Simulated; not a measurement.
# Infrared modes and screening in LiTaO3 (LiNbO3 type)

Perturbation theory with PBEsol in a PAW code on the PBEsol cell, ground state and force constants on a 6×6×6 mesh. No spin polarisation. The prototype was imposed, so other structures may be more stable.

It is trigonal, R3c (No. 161); conventional cell a = 5.140 Å, c = 13.772 Å, 10.50 Å³ an atom. Li has 6 O at 2.04–2.28 Å; Ta has 6 O at 1.92–2.06 Å; O has 2 Ta at 1.92–2.06 Å and 2 Li at 2.04–2.28 Å.

```
Li Ta O
1.0
     2.56983    1.48369    4.59076
    -2.56983    1.48369    4.59076
     0.00000   -2.96738    4.59076
Li Ta O
2 2 6
Direct
  0.77912 0.77912 0.77912
  0.27912 0.27912 0.27912
  0.49597 0.49597 0.49597
  0.99597 0.99597 0.99597
  0.61386 0.22174 0.86132
  0.86132 0.61386 0.22174
  0.11386 0.36132 0.72174
  0.22174 0.86132 0.61386
  0.72174 0.11386 0.36132
  0.36132 0.72174 0.11386
```

Optical modes without the longitudinal term:

| ω (cm⁻¹) | degeneracy | IR intensity, summed over the level ((D/Å)²/amu) |
| --- | --- | --- |
| 138 | 2 | 44.76 |
| 176 | 1 | 0.00 |
| 192 | 2 | 0.14 |
| 204 | 1 | 59.03 |
| 246 | 2 | 29.58 |
| 256 | 1 | 0.19 |
| 279 | 1 | 0.00 |
| 309 | 2 | 24.76 |
| 357 | 2 | 38.05 |
| 359 | 1 | 1.18 |
| 370 | 2 | 0.77 |
| 380 | 1 | 0.00 |
| 441 | 1 | 0.00 |
| 448 | 2 | 1.90 |
| 576 | 2 | 96.65 |
| 582 | 1 | 57.68 |
| 661 | 2 | 0.42 |
| 903 | 1 | 0.00 |

All optical modes at Γ are real, from 138 to 903 cm⁻¹ without the longitudinal term; this says nothing of other wave vectors. The long-range field leaves the highest mode where it is. Of the real levels 13 are infrared active, the strongest at 576 cm⁻¹.

The clamped-ion dielectric constant comes out as 5.06 along x and y, 5.17 along z. With the ions relaxed, ε⁰ is 42.7 along x and y, 37.6 along z. Born charges, averaged over directions: Li +1.12, Ta +7.29, O -2.80 e.

For comparison, on the r2SCAN cell the mean ε∞ is 4.63 with r2SCAN (ground state on 6×6×6; least gap 4.35 eV), 4.98 with PBE.

No spin-orbit coupling is included; it can move band edges with weight on the heavy atoms by tenths of an eV.

Run times: 8 timed runs behind this took 5.9 s to 2.8 min of wall time each (median 37 s), on 4 threads of AMD EPYC 7R43 (Zen 3). Of these: PBE band structure (10 atoms), 5.9 s; r2SCAN single point (10 atoms), 6.7 s; PBEsol relaxation (10 atoms), 31 s; r2SCAN relaxation (10 atoms), 36 s; PBE relaxation (10 atoms), 38 s; PBEsol phonon run, 2.8 min. Launch command: `dft run input.yaml --threads 4 --pin off --max-ram 7372MiB --backend cpu --events-out ev --progress --plain --runs-dir out`. This isn't a like-for-like benchmark. The hosts were shared with other jobs. The program was a development build.
